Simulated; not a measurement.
Equation of state of magnesium, simple cubic

The calculation used an electronic-structure code, DFT, RPBE, plane waves (420 eV) with PAW, scalar-relativistic. (PAW data from PBE, frozen cores regenerated.)

The cell is scaled uniformly from the relaxed one, with fractional coordinates and shape fixed. Energies are extrapolated to zero smearing, pressures are those at the given smearing. Magnetic state: spin not included.

```
V (Å³/atom)  E − E₀ (meV/atom)  P (GPa)
     25.075               34.7     3.59
     26.215               14.6     2.17
     27.355                3.6     1.01
     28.494                0.0     0.06
     29.634                2.6    -0.73
     30.774               10.3    -1.38
     31.914               22.1    -1.91
```

(1) Fit a third-order Birch-Murnaghan equation.

## Answers

(1) V₀ = 28.55 Å³/atom, B₀ = 21 GPa, B₀′ = 3.8.

Run times: 7 timed runs behind this (RPBE equation of state) took 0.67 to 0.88 s of wall time each (median 0.79 s), on 2 threads of Arm Neoverse V1. The hosts were shared, so the times are rough. The program was a development build.
